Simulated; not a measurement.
**Tl₂S (P-3m1) at 3 levels of theory**

One geometry, relaxed with PBE; plane waves with PAW potentials, scalar-relativistic unless the row names spin-orbit coupling. No spin polarisation but for the spin–orbit row. Gaps are the least over mesh and band path; pressure is positive in compression.

```
Tl S
1.0
     4.27491    0.00000    0.00000
    -2.13745    3.70218    0.00000
     0.00000    0.00000    6.36489
Tl S
2 1
Cartesian
  2.1375 1.2341 4.7232
  0.0000 2.4681 1.6417
  0.0000 0.0000 0.0000
```

```
                       level  cutoff (eV)   k mesh  gap (eV)  pressure (GPa)
                         PBE          420  12×12×6      0.10             0.0
                      PBEsol          420  12×12×6         0            -2.1
PBE with spin-orbit coupling          420  12×12×6      0.01            -0.3
```

Spin-orbit coupling matters for the bands of heavy elements and enters only rows that name it. The cell holds layers, chains or molecules and no dispersion correction was added, so their binding is poorly described. The smearing is narrow for a metal on this mesh.

The cell was reached from a generator's guess, though it ends in a space group that the part of the Crystallography Open Database at hand lists for this formula.

Wall times with 3 atoms in the input, where recorded: PBE cell relaxation (2 runs), 2.7 to 16 s each; PBEsol single point, 18 s; PBE single point, 18 s; PBE single point with spin-orbit coupling, 30 s. They ran on one thread of AMD EPYC 9R45 (Zen 5). This isn't a like-for-like benchmark. The hosts were shared, and the program was a development build.
